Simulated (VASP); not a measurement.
Here is a VASP 6.6.1 calculation.

File INCAR:

```
ALGO = Normal
EDIFF = 1E-7
EDIFFG = -0.02
ENCUT = 600
GGA = PE
IBRION = 2
ISIF = 3
ISMEAR = 0
LASPH = T
LCHARG = F
LREAL = F
LWAVE = F
NELM = 60
NSW = 60
PREC = Accurate
SIGMA = 0.05
```

Contents of KPOINTS:

```
k-points
0
Gamma
  10 10 10
```

Contents of POSCAR:

```
CaB4
1.0
   -3.0843200000      3.0843200000      1.4448500000
    3.0843200000     -3.0843200000      1.4448500000
    3.0843200000      3.0843200000     -1.4448500000
Ca B
1 4
Direct
    0.0000000000      0.0000000000      0.0000000000
    0.5000000000      0.1365600000      0.6365600000
    0.1365600000      0.5000000000      0.6365600000
    0.5000000000      0.8634400000      0.3634400000
    0.8634400000      0.5000000000      0.3634400000
```

Potentials or basis: VASP PAW PBE potentials, release 64 (Ca_sv, B).

Command:

```console
$ cat potpaw_PBE.64/Ca_sv/POTCAR potpaw_PBE.64/B/POTCAR > POTCAR
$ mpirun -np 1 vasp_std > vasp.out
```

(1) Estimate the relaxed volume.

(2) Estimate the space group after relaxing (to 0.05 Å).

(3) Estimate the band gap on the k mesh.

(4) Predict the relaxed cell.

Results:

(1) 11.06 Å³/atom.

(2) I4/mmm (No. 139).

(3) none (metal or under the smearing width).

(4) a = 4.611 Å, b = 4.611 Å, c = 4.611 Å, α = 95.60°, β = 95.60°, γ = 143.60°.

The PBE cell relaxation behind this (5 atoms in its input) took 3.4 min of wall time on one MPI rank of Intel Xeon 6975P-C (Granite Rapids). The host was shared with other jobs, which can slow a run.
